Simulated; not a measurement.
Input

```yaml
crystal:
  lattice:
    - [0.0, 2.940601643, 2.940601643]
    - [2.940601643, 0.0, 2.940601643]
    - [2.940601643, 2.940601643, 0.0]
  atoms:
    - { symbol: Ga, position: [0.125, 0.125, 0.125] }
    - { symbol: Ga, position: [0.875, 0.875, 0.875] }
hamiltonian:
  xc: pbe
  pseudopotentials:
    kind: paw
    paw:
      Ga: "pseudopotentials/Ga.paw"
basis:
  ecutwfc: 420
  fft_grid_basis: typed
kpoints:
  mp_grid: { grid: [15, 15, 15], shift: [0, 0, 0] }
magnetization:
  spin_polarized: false
scf:
  occupations: { method: fermi_dirac, width: 0.1 }
```

Terminal output

```
Engine: dft, x86_64-unknown-linux-gnu
Pseudopotentials: kind: paw
Pseudopotential: Ga, paw, valence charge 13, recommended cutoff 420 eV (normal) 
Functional definition: PBE
  parameter kappa = 0.804
  parameter beta = 0.06672455060314922
  exchange = pbe_x(kappa = kappa, mu = beta*pi^2/3)
  correlation = pbe_c(beta = beta)
Crystal: 2 atoms, lattice volume = 50.856 Å³
Basis set: ecut = 420 eV, 965 PW (Γ)
Bands: 17, of which v1, the nominal top of the filled ones, is band 13 counted from 1 (12 counted from 0)
Symmetry: 48 space group operations
Space group: Fd-3m (ITA 227), of the structure as read, at distance tolerance 3.7e-5 Å
k-points: 120 of 3375
Non-local potential: Ga, projectors of the file, l = 0: 2, l = 1: 2, l = 2: 3, l = 3: 1
PAW form: soft (Blöchl's): semilocal exchange-correlation on the pseudo side does not see the compensation charge
PAW one-centre angular grid: Ga, 590 points (default); XC on 64 Gauss nodes
Initial density: superposition of atomic densities (neutral atoms: chi_scale 0, normalization atom), corrected by the library's trained network
Initial wavefunctions: pseudopotential atomic-orbital guess
Functional: x = pbe(κ = 0.804, μ = 0.2195149727645171), c = pbe(β = 0.06672455060314922)
SCF iter   1: F=—  HF=-7565.500819 eV  |F-HF|=—  |Δ(HF+E_count)|=         —  Δρ=2.13e-3  dr2=1.95e-3  ethr=1.77e-3  ⟨swp⟩=5.1  Hψ=9529  notcnv=0
SCF iter   2: F=—  HF=-7565.502371 eV  |F-HF|=—  |Δ(HF+E_count)|=   1.55e-3  Δρ=3.08e-3  dr2=2.48e-3  ethr=7.50e-6  ⟨swp⟩=2.0  Hψ=4776  notcnv=0
SCF iter   3: F=—  HF=-7565.500264 eV  |F-HF|=—  |Δ(HF+E_count)|=   2.11e-3  Δρ=1.97e-4  dr2=9.00e-6  ethr=7.50e-6  ⟨swp⟩=2.0  Hψ=3585  notcnv=0
SCF iter   4: F=—  HF=-7565.500284 eV  |F-HF|=—  |Δ(HF+E_count)|=   1.99e-5  Δρ=1.02e-4  dr2=2.49e-6  ethr=3.46e-8  ⟨swp⟩=2.0  Hψ=3633  notcnv=0
iter 5 did not close the SCF: its close was put off for the readings that it lacked (scf_convergence_deferred on its scf_iter line)
SCF iter   5: F=-7565.500288 eV  HF=-7565.500288 eV  |F-HF|=1.11e-7  |Δ(HF+E_count)|=   3.60e-6  Δρ=9.36e-6  dr2=4.47e-8  ethr=9.57e-9  ⟨swp⟩=2.0  Hψ=3608  notcnv=0
SCF iter   6: F=-7565.500288 eV  HF=-7565.500288 eV  |F-HF|=1.31e-9  |Δ(HF+E_count)|=   1.28e-7  Δρ=2.05e-6  dr2=1.84e-9  ethr=1.72e-10  ⟨swp⟩=1.0  Hψ=4968  notcnv=0
SCF 1 converged in 6 iterations: F = -7565.500288 eV  dr2 = 1.84e-9
SCF converged after 6 iterations
Free energy (F): -7565.500288 eV
Harris-Foulkes:  -7565.500288 eV  (|F-HF|=1.31e-9)
Internal energy: -7565.455480 eV  (E = F + TS)
E sigma→0 (E₀):  -7565.477884 eV
Entropy (-TS):   -0.044808 eV (-22.404 meV/atom)
Fermi energy:    5.674116 eV
--- Per-component energies (eV) ---
  E_band       = -166.573542
  E_kinetic    = 228.706485
  E_local      = -4287.106958  (includes V_loc(G=0)·N_el)
  E_nonlocal   = 843.269255
  E_hartree    = 1986.566609
  E_xc         = -137.866817
  E_vxc        = -115.066571  (∫ρ·V_xc dr)
  E_paw        = -3970.060094  (= ΣΔE_a)
  E_vpaw       = -809.511468  (= ΣTr[D̂ρ^β])
  E_aug_tail   = -0.000202  (compensation charges beyond the density's cutoff)
  E_ewald      = -2228.963757
  E_smearing   = -0.044808  (= −TS)
  E_closure    = -0.000000  (closes the sum)
  Σ components = -7565.500288   (vs F -7565.500288, Δ=0.00e0)
```

The run behind this (2 atoms in its input) took 6.1 s of wall time on one thread (processor not recorded). The program was a development build.
